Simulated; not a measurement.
Theory: DFT PBE, scalar-relativistic, plane waves, PAW. Settings: cutoff 420 eV, Γ-centred meshes spaced at most about 0.3 Å⁻¹, and about 0.25 Å⁻¹ or finer for metals (2π included), Gaussian smearing. No spin polarisation.

Each guess is relaxed in cell and atoms at zero pressure, on a coarse mesh first where it starts far from rest and then on a converged one. The steps can't lower the symmetry of the start, but it can rise. Energies are static (0 K, no zero-point motion).

Two unrelaxed guesses for TaSi₅:

A.

Space group P6/mmm (No. 191). a = 4.410 Å, b = 4.410 Å, c = 6.310 Å, α = 90.00°, β = 90.00°, γ = 120.00°
```tsv
atom	site	symmetry	x	y	z
Ta	1a	6/mmm	0.0000	0.0000	0.0000
Si	4h	3m.	0.3333	0.6667	0.7580
Si	1b	6/mmm	0.0000	0.0000	0.5000
```

B.

Space group F-43m (No. 216). a = 7.124 Å, b = 7.124 Å, c = 7.124 Å, α = 90.00°, β = 90.00°, γ = 90.00°
| atom | site | symmetry | x | y | z |
| --- | --- | --- | --- | --- | --- |
| Ta | 4a | -43m | 0.0000 | 0.0000 | 0.0000 |
| Si | 4d | -43m | 0.2500 | 0.2500 | 0.7500 |
| Si | 16e | .3m | 0.6250 | 0.1250 | 0.8750 |

Problem. Where do they end, and which end is lower?

Solution. A ends lower, by 113 meV/atom. A: P6/mmm at 17.7 Å³/atom → P6/mmm at 14.8 Å³/atom; B: F-43m at 15.1 Å³/atom → F-43m at 14.3 Å³/atom. Counting Si atoms around Ta (those within 1.25 times the shortest such distance or 1.15 times the sum of covalent radii, 1.27 where that leaves under three; a plus sign parts nearer from farther groups), the end of A has Ta 2+12 and the end of B has Ta 16. The end of A and the end of B both hold Si–Si bonds in all directions. End of A. Conventional cell: a = 4.499 Å, c = 5.063 Å. Ta is surrounded by 2 Si at 2.53 Å and 12 Si at 2.88 Å; Si on a site of symmetry 3m is surrounded by 5 Si at 2.51–2.60 Å, 3 Ta at 2.88 Å and 3 Si at 2.89 Å; Si on a site of symmetry 6/mmm has 2 Ta at 2.53 Å and 12 Si at 2.89 Å. End of B. Conventional cell: a = 7.005 Å. Around Ta lie 16 Si at 2.91–3.03 Å; Si on a site of symmetry -43m is surrounded by 12 Si at 2.90 Å and 4 Ta at 3.03 Å; Si on a site of symmetry 3m has 6 Si at 2.47–2.49 Å, 3 Si at 2.90 Å and 3 Ta at 2.91 Å.

Cells without such a test can be saddle points. Shaken at random and relaxed again, the end of A falls into a cell with space group Cm (No. 8), 92 meV/atom lower and the lowest form computed, so it is a saddle point or a shallow minimum. Even the lowest of the cells shown lies +0.20 eV/atom against the elements. These runs have no spin–orbit coupling, which can matter for Ta. Some types were kept out of the candidates beforehand, so the set may lack a known form.
